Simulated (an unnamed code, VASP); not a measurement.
This is a calculation of SnGe for VASP 6.6.1.

File INCAR:

```
SYSTEM = SnGe
ALGO     = Normal         ! electronic algorithm
EDIFF    = 1E-7           ! SCF threshold, eV
ENCUT    = 520            ! plane-wave cutoff, eV
GGA      = PE             ! functional
ISIF     = 2              ! what is computed and relaxed
ISMEAR   = -1             ! smearing method
LASPH    = .True.         ! aspherical terms in the spheres
LCHARG   = .False.        ! write CHGCAR
LREAL    = .False.        ! projectors in reciprocal space
LWAVE    = .False.        ! write WAVECAR
NBANDS   = 21             ! bands
NELM     = 60             ! most SCF steps
PREC     = Accurate       ! precision mode
SIGMA    = 0.05           ! smearing width, eV
```

Contents of KPOINTS:

```
k-points
0
Gamma
  8 8 8
  0 0 0
```

POSCAR

```
SnGe
1.0
    0.0000000000      2.8618911395      2.8618911395
    2.8618911395      0.0000000000      2.8618911395
    2.8618911395      2.8618911395      0.0000000000
Sn Ge
1 1
Direct
    0.5000000000      0.5000000000      0.5000000000
    0.0000000000      0.0000000000      0.0000000000
```

Potentials or basis: VASP PAW PBE potentials, release 64 (Sn_d, Ge_d).

The run is started by

```sh
$ cat potpaw_PBE.64/Sn_d/POTCAR potpaw_PBE.64/Ge_d/POTCAR > POTCAR
$ mpirun -np 1 vasp_std > vasp.out
```

**Question.** Set up the same calculation for the unnamed code. Potentials there: unnamed-code PAW.

**Answer.** As run (the cutoff follows the program's own potentials):

File input.yaml:

```yaml
crystal:
  lattice:
    - [0.0, 2.8618911395, 2.8618911395]
    - [2.8618911395, 0.0, 2.8618911395]
    - [2.8618911395, 2.8618911395, 0.0]
  atoms:
    - { symbol: Sn, position: [0.5, 0.5, 0.5] }
    - { symbol: Ge, position: [0.0, 0.0, 0.0] }
hamiltonian:
  xc: pbe
  pseudopotentials: { kind: paw }
kpoints:
  mp_grid: { grid: [8, 8, 8] }
scf:
  occupations: { method: fermi_dirac, width: 0.05 }
output:
  forces: true
  stress: true
  eigenvalues: true
```

Potentials or basis: unnamed-code PAW.

The run is started by

```sh
$ dft run input.yaml --threads 1 --pin off --max-ram 3584MiB --backend cpu --events-out ev --progress --plain --runs-dir out
```

Both were run:

|  | VASP | unnamed code | unnamed code less VASP |
| --- | --- | --- | --- |
| gap on the k mesh at the Fermi level (eV) | none | none | - |
| pressure (GPa) | 2.5 | 2.5 | +0.04 |

A gap of «none» marks a metal or a gap that the smearing closes. With one functional, cell and mesh, what is left measures potentials, basis and numerics.

Cost of the runs:

|  | VASP | unnamed code |
| --- | --- | --- |
| wall time | not given | 1.1 s |
| run on | 1 core | 1 thread |
| processor | AMD EPYC 9R45 (Zen 5) | Intel Xeon at 2.3 GHz |
| launch command | `mpirun -np 1 vasp_std > vasp.out` | `dft run input.yaml --threads 1 --pin off --max-ram 3584MiB --backend cpu --events-out ev --progress --plain --runs-dir out` |

Each run was timed once on a shared host, so it is rough. A run may also have computed things that aren't shown. The unnamed code was a development build.
